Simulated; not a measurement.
# Si8HF: the cost of one run

Computed with an electronic-structure code (DFT PBE+D3(BJ), scalar-relativistic, plane waves, PAW, unless a step's input says otherwise).

6 further runs of the same task are left out: 1 that didn't finish, 5 set aside as unsound or not needed.

## (1) Starting point

Symmetry: P1, No. 1, triclinic system. The conventional cell has a = 7.695 Å, b = 7.695 Å, c = 18.471 Å, α = 90.00°, β = 90.00°, γ = 120.00°. Si (site symmetry 1) has 1 F at 2.04 Å and 3 Si at 2.27 Å as nearest neighbours. Around Si (site symmetry 1) lie 3 Si at 2.27 Å. Si (site symmetry 1) is surrounded by 1 H at 2.04 Å and 3 Si at 2.27 Å. Si (site symmetry 1) is surrounded by 3 Si at 2.27 Å and 1 F at 2.40 Å and 1 H at 2.40 Å. Si (site symmetry 1) is surrounded by 3 Si at 2.27 Å and 1 F at 2.59 Å and 1 H at 2.59 Å. Si (site symmetry 1) has 1 F at 2.26 Å and 3 Si at 2.27 Å as nearest neighbours. Si (site symmetry 1) is surrounded by 1 H at 2.26 Å and 3 Si at 2.27 Å. Only part of the 10 independent sites is listed.

As a file:

```
Si F H
1.0
     7.69505    0.00000    0.00000
    -3.84753    6.66411    0.00000
     0.00000    0.00000   18.47080
Si F H
8 1 1
Direct
  0.16667 0.33333 0.24205
  0.16667 0.83333 0.24205
  0.66667 0.33333 0.24205
  0.66667 0.83333 0.24205
  0.33333 0.16667 0.21656
  0.33333 0.66667 0.21656
  0.83333 0.16667 0.21656
  0.83333 0.66667 0.21656
  0.44607 0.50000 0.28536
  0.55393 0.50000 0.28536
```

This is the geometry of the first run shown, built on a cell relaxed beforehand with the same method.

## (2) Plan of the line

Atoms count from 1 in the order of the input.

HF lies flat over one site of a rigid substrate while its bond length and height are varied.

First coordinate, distance F9-H10: 8 values from 0.830 to 2.830 Å. Second coordinate, height of the HF axis above the plane of Si1: 8 values from 0.80 to 3.60 Å.

Nothing else is relaxed. Points are written as (first, second).

## (3) Point (0.830 Å, 0.80 Å)

The cell repeats along c, and a dipole correction in the vacuum removes the field between the copies.

input.yaml reads:

```yaml
crystal:
  lattice:
    - [7.6950509495, 0.0, 0.0]
    - [-3.8475254748, 6.6641096057, 0.0]
    - [0.0, 0.0, 18.4707979143]
  atoms:
    - { symbol: Si, position: [0.1666666667, 0.3333333333, 0.2420468209] }
    - { symbol: Si, position: [0.1666666667, 0.8333333333, 0.2420468209] }
    - { symbol: Si, position: [0.6666666667, 0.3333333333, 0.2420468209] }
    - { symbol: Si, position: [0.6666666667, 0.8333333333, 0.2420468209] }
    - { symbol: Si, position: [0.3333333333, 0.1666666667, 0.2165580512] }
    - { symbol: Si, position: [0.3333333333, 0.6666666667, 0.2165580512] }
    - { symbol: Si, position: [0.8333333333, 0.1666666667, 0.2165580512] }
    - { symbol: Si, position: [0.8333333333, 0.6666666667, 0.2165580512] }
    - { symbol: F, position: [0.446069233, 0.5, 0.2853584311] }
    - { symbol: H, position: [0.553930767, 0.5, 0.2853584311] }
basis:
  ecutwfc: 420
kpoints:
  mp_grid: { grid: [6, 6, 1] }
hamiltonian:
  xc: pbe
  pseudopotentials: { kind: paw, paw: { folder: soft_1 } }
  dispersion: d3bj
scf:
  occupations: { method: gaussian, width: 0.1 }
output:
  forces: true
  eigenvalues: true
efield:
  axis: 3
  dipole_correction: true
  ramp_width: 0.04
```

The run is started by

```console
dft run input.yaml --threads 1 --pin off --max-ram 3072MiB --backend cpu --events-out ev --progress --plain --runs-dir out
```

**Question.** How long does this run take on 1 thread of Arm Neoverse N1, shared host, and how much memory does it need?

About 1.8 min, with a peak of 0.94 GiB.
